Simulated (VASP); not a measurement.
Mn2C:

```xyz
3
Lattice="3.7764 0.0000 0.0000 0.0000 3.7764 0.0000 0.0000 0.0000 2.4877" Properties=species:S:1:pos:R:3 pbc="T T T"
Mn    0.0000    1.8882    1.2438
Mn    1.8882    0.0000    1.2438
C     0.0000    0.0000    0.0000
```

The cell was built by a generator and needn't be a form met in nature.

| Quantity | Value |
| --- | --- |
| Program | VASP 6.6.1 |
| Task | relaxation of cell and atoms |
| Functional | PBE |
| Potentials or basis | VASP PAW PBE potentials, release 64 (Mn_pv, C) |
| Cutoff | 520 eV |
| k mesh | 6 × 6 × 8 |
| Occupations | gaussian, width 0.15 eV |
| Spin | collinear spin, ferromagnetic start |
| Starting moments | [4.0, 4.0, 0.0] μB |

At the start: pressure -25.2 GPa; volume 11.83 Å³/atom.

Question: How do energy, volume and symmetry change on relaxing?

Answer: Over 10 steps the energy falls by 293.1 meV/atom and the volume is 9.93 Å³/atom (-16.0 %); space group P4/mmm (No. 123, to 0.05 Å); moment 4.23 μB per cell.

Step by step:
| step | energy change (eV) | largest force (eV/Å) | pressure (GPa) | volume (Å³) |
| --- | --- | --- | --- | --- |
| 1 | 0.0000 | 0.0000 | -25.20 | 35.48 |
| 2 | -0.5736 | 0.0000 | 33.37 | 26.61 |
| 3 | -0.8385 | 0.0000 | 4.92 | 29.28 |
| 4 | -0.8740 | 0.0000 | 0.10 | 29.96 |
| 5 | -0.8796 | 0.0000 | 1.15 | 29.77 |
| 6 | -0.8796 | 0.0000 | 1.39 | 29.78 |
| 7 | -0.8782 | 0.0000 | 0.26 | 29.87 |
| 8 | -0.8795 | 0.0000 | 0.73 | 29.81 |
| 9 | -0.8796 | 0.0000 | 0.02 | 29.79 |
| 10 | -0.8794 | 0.0000 | 0.32 | 29.80 |

Final structure:
```
Mn C
1.0
     3.42607    0.00000    0.00000
     0.00000    3.42607    0.00000
     0.00000    0.00000    2.53872
Mn C
2 1
Direct
  0.00000 0.50000 0.50000
  0.50000 0.00000 0.50000
  0.00000 0.00000 0.00000
```

Caveat: the volume moved by over 15 % at a fixed basis, so the end points are rough; the relaxation stopped at a loose force limit of 0.08 eV/Å, so its end isn't a converged minimum.

Timing: the PBE cell relaxation behind this (3 atoms in its input) needed 2.1 min of wall time on one MPI rank of Intel Xeon Platinum 8488C (Sapphire Rapids). Command: `mpirun -np 1 vasp_std > vasp.out`. The host was shared, so the time is rough.
